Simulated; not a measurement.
Computed with an electronic-structure code, DFT PBE, scalar-relativistic, plane waves, PAW. All cells share a 420 eV cutoff and Γ-centred k meshes spaced about 0.3 Å⁻¹ or finer (0.25 for metals, 2π included). No spin polarisation.

A search over trial structures of Sn2Ge gave this relaxed cell.

```cif
data_structure
_symmetry_space_group_name_H-M 'P-3m1'
_symmetry_Int_Tables_number 164
_cell_length_a 4.4980
_cell_length_b 4.4980
_cell_length_c 11.0583
_cell_angle_alpha 90.000
_cell_angle_beta 90.000
_cell_angle_gamma 120.000
_cell_volume 193.75
loop_
_atom_site_label
_atom_site_type_symbol
_atom_site_symmetry_multiplicity
_atom_site_Wyckoff_symbol
_atom_site_fract_x
_atom_site_fract_y
_atom_site_fract_z
_atom_site_occupancy
Sn1 Sn 2 d 0.33333 0.66667 0.80890 1
Sn2 Sn 2 d 0.33333 0.66667 0.54893 1
Ge1 Ge 2 c 0.00000 0.00000 0.88670 1
```

Task: Is it a true minimum?

Result: As far as tested, yes. The phonons on a 2×2×1 q mesh of the computed 6-atom cell show no imaginary mode. (Phonon run: 12×12×4 k mesh, Gaussian smearing of 0.10 eV.) After random moves of the atoms it relaxes back. The optical modes at Γ run from 33 to 234 cm⁻¹. Around Sn on its first site lie 3 Ge at 2.74 Å and 1 Sn at 2.87 Å; Sn on its second site is surrounded by 4 Sn at 2.81–2.87 Å; Ge is surrounded by 1 Ge at 2.51 Å and 3 Sn at 2.74 Å.

Phonons of metals hang on the k mesh and the smearing.

Wall-clock times, where recorded: PBE cell relaxation (6 atoms), 3.6 min on one thread; PBE phonon run, 14 min on 3 threads. They ran on Intel Xeon at 2.7 GHz. Launch command of the longer: `dft run input.yaml --threads 3 --pin off --max-ram 7680MiB --backend cpu --events-out ev --progress --plain --runs-dir out`. This isn't a like-for-like benchmark. The hosts were shared with other jobs. The program was a development build.
